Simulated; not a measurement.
Relaxed free-standing sheet of BiBH2 (a trial structure of the chair type):

```yaml
crystal:
  lattice:
    - [3.89775, 0.00000, 0.00000]
    - [-1.94888, 3.37555, 0.00000]
    - [0.00000, 0.00000, 32.00000]
  periodic: [true, true, false]
  atoms:
    - { symbol: B, position: [0.33333, 0.66667, 0.50986] }
    - { symbol: Bi, position: [0.66667, 0.33333, 0.48937] }
    - { symbol: H, position: [0.33333, 0.66667, 0.54752] }
    - { symbol: H, position: [0.66667, 0.33333, 0.43325] }
```

The calculation used DFT PBE+D3(BJ), scalar-relativistic, plane waves, PAW. Plane waves to 420 eV, a k mesh through Γ of 9×9×1 on the computed 4-atom cell and Gaussian smearing (0.02 eV); no spin polarisation. No periodic images along c.

(1) What do its bands look like near the Fermi level?

Spin-orbit coupling is left out, which matters for the bands of heavy elements.

Results:

(1) Path Γ–M–K–Γ, 16 steps a segment; levels in eV from the Fermi level, bands counted among those of the PAW valence electrons:

```csv
k (1/Å),point,band 8,band 9,band 10,band 11,band 12,band 13
0.000,Γ,-3.27,-0.70,-0.70,0.70,2.96,3.42
0.058,,-3.27,-0.86,-0.72,0.84,2.97,3.41
0.116,,-3.28,-1.22,-0.80,1.14,2.98,3.39
0.174,,-3.30,-1.65,-0.92,1.45,2.98,3.38
0.233,,-3.33,-2.10,-1.07,1.70,2.99,3.42
0.291,,-3.39,-2.51,-1.24,1.82,3.02,3.52
0.349,,-3.51,-2.84,-1.42,1.84,3.07,3.67
0.407,,-3.73,-3.06,-1.59,1.79,3.12,3.83
0.465,,-3.99,-3.18,-1.76,1.73,3.15,4.00
0.523,,-4.24,-3.26,-1.92,1.66,3.14,4.18
0.582,,-4.43,-3.33,-2.07,1.60,3.11,4.35
0.640,,-4.56,-3.40,-2.19,1.56,3.06,4.43
0.698,,-4.63,-3.46,-2.30,1.53,3.00,4.42
0.756,,-4.66,-3.52,-2.39,1.52,2.93,4.39
0.814,,-4.67,-3.58,-2.45,1.52,2.87,4.36
0.873,,-4.67,-3.61,-2.48,1.51,2.83,4.34
0.931,M,-4.66,-3.62,-2.50,1.51,2.82,4.34
0.964,,-4.66,-3.62,-2.52,1.54,2.83,4.34
0.998,,-4.66,-3.63,-2.58,1.63,2.84,4.34
1.031,,-4.64,-3.64,-2.69,1.76,2.86,4.35
1.065,,-4.63,-3.65,-2.81,1.93,2.90,4.36
1.099,,-4.61,-3.67,-2.96,2.12,2.95,4.38
1.132,,-4.58,-3.69,-3.11,2.30,3.03,4.39
1.166,,-4.56,-3.72,-3.25,2.47,3.13,4.41
1.199,,-4.53,-3.76,-3.39,2.60,3.27,4.43
1.233,,-4.50,-3.82,-3.50,2.70,3.43,4.47
1.266,,-4.47,-3.89,-3.58,2.77,3.57,4.53
1.300,,-4.45,-3.96,-3.65,2.82,3.67,4.62
1.334,,-4.44,-4.01,-3.70,2.86,3.72,4.73
1.367,,-4.44,-4.04,-3.75,2.89,3.74,4.83
1.401,,-4.45,-4.04,-3.79,2.91,3.74,4.88
1.434,,-4.46,-4.03,-3.82,2.93,3.74,4.91
1.468,K,-4.47,-4.03,-3.83,2.93,3.74,4.92
1.535,,-4.44,-4.06,-3.78,2.92,3.75,4.88
1.602,,-4.36,-4.14,-3.66,2.89,3.76,4.74
1.669,,-4.29,-4.16,-3.52,2.85,3.78,4.54
1.737,,-4.33,-4.02,-3.36,2.79,3.81,4.33
1.804,,-4.36,-3.83,-3.19,2.74,3.81,4.15
1.871,,-4.34,-3.65,-2.98,2.68,3.72,4.06
1.938,,-4.27,-3.48,-2.73,2.62,3.54,4.02
2.005,,-4.11,-3.34,-2.45,2.56,3.35,3.95
2.072,,-3.89,-3.20,-2.14,2.48,3.17,3.81
2.140,,-3.64,-3.03,-1.83,2.37,3.04,3.66
2.207,,-3.46,-2.74,-1.52,2.19,2.97,3.52
2.274,,-3.36,-2.33,-1.25,1.94,2.96,3.42
2.341,,-3.31,-1.85,-1.02,1.62,2.98,3.37
2.408,,-3.28,-1.35,-0.84,1.25,2.98,3.38
2.475,,-3.27,-0.91,-0.73,0.88,2.97,3.41
2.543,Γ,-3.27,-0.70,-0.70,0.70,2.96,3.42
```

Band gap: 1.40 eV.

Cost: the PBE+D3(BJ) single point behind this (4 atoms in its input) took 92 s on one thread (processor not recorded). The program was a development build.
